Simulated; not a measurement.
Computed with DFT PBE, scalar-relativistic, plane waves, PAW. All cells share a 420 eV cutoff and Γ-centred k meshes spaced at most about 0.3 Å⁻¹ (about 0.25 or finer for metals, 2π included). No spin polarisation.

These are static total energies at zero pressure.

Two forms of In2PtSe5 were relaxed alike.

A.

```yaml
crystal:
  lattice:
    - [3.94491, 0.00000, 0.00000]
    - [-1.97246, 3.41639, 0.00000]
    - [0.00000, 0.00000, 16.60354]
  atoms:
    - { symbol: In, position: [0.33333, 0.66667, 0.63586] }
    - { symbol: In, position: [0.66667, 0.33333, 0.37909] }
    - { symbol: Pt, position: [0.00000, 0.00000, 0.00997] }
    - { symbol: Se, position: [0.66667, 0.33333, 0.93758] }
    - { symbol: Se, position: [0.33333, 0.66667, 0.08262] }
    - { symbol: Se, position: [0.00000, 0.00000, 0.71563] }
    - { symbol: Se, position: [0.33333, 0.66667, 0.48245] }
    - { symbol: Se, position: [0.00000, 0.00000, 0.29480] }
```

B.

```yaml
crystal:
  lattice:
    - [3.90317, 0.00000, 0.00000]
    - [-1.95159, 3.38024, 0.00000]
    - [0.00000, 0.00000, 16.59388]
  atoms:
    - { symbol: In, position: [0.33333, 0.66667, 0.61461] }
    - { symbol: In, position: [0.66667, 0.33333, 0.38539] }
    - { symbol: Pt, position: [0.00000, 0.00000, 0.00000] }
    - { symbol: Se, position: [0.66667, 0.33333, 0.07373] }
    - { symbol: Se, position: [0.33333, 0.66667, 0.92627] }
    - { symbol: Se, position: [0.66667, 0.33333, 0.69905] }
    - { symbol: Se, position: [0.33333, 0.66667, 0.30095] }
    - { symbol: Se, position: [0.00000, 0.00000, 0.50000] }
```

Question: Which would you expect to be lower, and how large is the difference?

Answer: They are level within the accuracy (5 meV/atom apart, with A the lower in these runs). A has space group P3m1 (No. 156), 28.0 Å³/atom and a gap of 0.85 eV on its mesh; B has space group P-3m1 (No. 164), 27.4 Å³/atom and no gap. Counting Se atoms around In and Pt (those within 1.25 times the shortest such distance or 1.15 times the sum of covalent radii; a plus sign parts nearer from farther groups; a slash parts the counts of unlike sites), A has In 4/6, Pt 6 and B has In 3+3, Pt 6. In A, In on its first site is surrounded by 4 Se at 2.55–2.63 Å; Pt is surrounded by 6 Se at 2.58 Å; Se on its first site is surrounded by 3 Pt at 2.58 Å; 5 more sites not described. In B, around In lie 3 Se at 2.65 Å and 3 Se at 2.95 Å; around Pt lie 6 Se at 2.56 Å; around Se on a site of symmetry 3m lie 3 Pt at 2.56 Å; 2 more sites not described. Both come from invented guesses.

The k mesh leaves some 4 meV/atom of noise in the energy of each metallic cell. No dispersion correction is applied, so the spacing and binding between layers, chains or molecules are poorly described (P3m1, P-3m1), and this can change margins and order among such cells. These runs have no spin–orbit coupling, which can matter for Pt. Kohn–Sham gaps at this level usually fall short of measured ones. Cells relaxed within their symmetry can be saddle points.
